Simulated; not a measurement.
**YN: the band gap up the ladder of functionals**

An exercise on one series of results from a longer session: the logs are not shown, and one member is left open.

The runs shown are made with an electronic-structure code. PAW datasets, plane waves. The calculation is spin-unpolarised, and the structure need not be a phase that has been made.

## The cell

The cell was relaxed beforehand with r2SCAN.

Space group F-43m (No. 216), cubic; a = 5.267 Å in the conventional setting, 18.27 Å³ an atom. Y has 4 N at 2.28 Å; N has 4 Y at 2.28 Å.

Coordinates:

```cif
data_structure
_symmetry_space_group_name_H-M 'F-43m'
_symmetry_Int_Tables_number 216
_cell_length_a 5.2674
_cell_length_b 5.2674
_cell_length_c 5.2674
_cell_angle_alpha 90.000
_cell_angle_beta 90.000
_cell_angle_gamma 90.000
_cell_volume 146.15
loop_
_atom_site_label
_atom_site_type_symbol
_atom_site_symmetry_multiplicity
_atom_site_Wyckoff_symbol
_atom_site_fract_x
_atom_site_fract_y
_atom_site_fract_z
_atom_site_occupancy
Y1 Y 4 a 0.00000 0.00000 0.00000 1
N1 N 4 d 0.25000 0.25000 0.75000 1
```

Set-up of the first run:

input.yaml reads:

```yaml
crystal:
  lattice:
    - [0.0, 2.633721874, 2.633721874]
    - [2.633721874, 0.0, 2.633721874]
    - [2.633721874, 2.633721874, 0.0]
  atoms:
    - { symbol: "Y", position: [0.0, 0.0, 0.0] }
    - { symbol: "N", position: [0.25, 0.25, 0.25] }
kpoints:
  mp_grid: { grid: [8, 8, 8] }
  band_path:
    path:
      - [[0.0, 0.0, 0.0], [-0.5, -0.5, -1.431652803416e-33], [-0.375, -0.375, 0.25]]
      - [[-0.375, 1.410365788833e-17, 0.375], [0.0, 0.0, 0.0], [9.402438592221e-18, 9.402438592221e-18, 0.5], [-0.5, -0.25, 0.25], [-0.5, -0.5, -1.431652803416e-33]]
    npoints: 10
hamiltonian:
  xc: pbe
scf:
  occupations: { method: fermi_dirac, width: 0.02 }
  n_extra_bands: 4
output:
  forces: true
  stress: true
  eigenvalues: true
```

Started as:

```bash
dft run input.yaml --threads 2 --pin off --max-ram 2211MiB --backend cpu --events-out ev --progress --plain --runs-dir out
```

Steps of the session up to this table: Band structure with PBE; Single point with r2SCAN; Single point with HSE06; PBE+SOC at the same geometry; PBE0 at the same geometry; LDA; G0W0 on PBE; Single point with DDH-PBE0; HSE06+SOC at the same geometry; Single point with r2SCANh; LC-ωPBE.

One table of the session follows, with a row left open; its other results are not shown here.

| level | gap (eV) |
| --- | --- |
| PBE | 2.07 |
| r2SCAN | 2.51 |
| HSE06 | 3.05 |
| PBE+SOC | 2.04 |
| PBE0 | 3.74 |
| LDA | 1.99 |
| G0W0@PBE (109 empty bands) | 2.51 |
| G0W0@PBE (270 empty bands) | 2.67 |
| DDH-PBE0 | 3.07 |
| HSE06+SOC | ? |
| r2SCANh | 3.10 |
| LC-ωPBE | 7.98 |

**Question.** Estimate the row for HSE06+SOC.

The run gave: gap (eV): 3.02. In the column «gap (eV)» it lies between G0W0@PBE (270 empty bands) (2.67) and HSE06 (3.05).

Meshes: PBE 8×8×8, r2SCAN 8×8×8, HSE06 6×6×6, PBE+SOC 8×8×8, PBE0 6×6×6, LDA 8×8×8, DDH-PBE0 6×6×6, HSE06+SOC 4×4×4, r2SCANh 6×6×6, LC-ωPBE 6×6×6.

In words: The gap runs from 1.99 eV (LDA) to 7.98 eV (LC-ωPBE). Against G0W0@PBE, PBE is short by 0.60 eV, at 78 % of it, and r2SCAN 94 %. PBE0 lies 0.69 eV above HSE06, which differs from it by screening the long-range exchange. G0W0 here is at a finite number of bands, screening cutoff and k mesh, not at the basis limit.

Caveats from the session: Warnings in the runs' records: stress exchange threshold loose, stress scf threshold loose.

Run times: 12 timed runs behind this (inputs of 2 atoms) needed 1.2 to 57 s of wall time each (median 27 s), on 2 threads of Arm Neoverse V1. Of these: LDA single point, 1.2 s; PBE band structure, 1.5 s; r2SCAN single point, 2.5 s; PBE0 single point, 34 s; HSE06 single point, 35 s; r2SCANh single point, 53 s. This isn't a like-for-like benchmark. The hosts were shared with other jobs. The program was a development build.
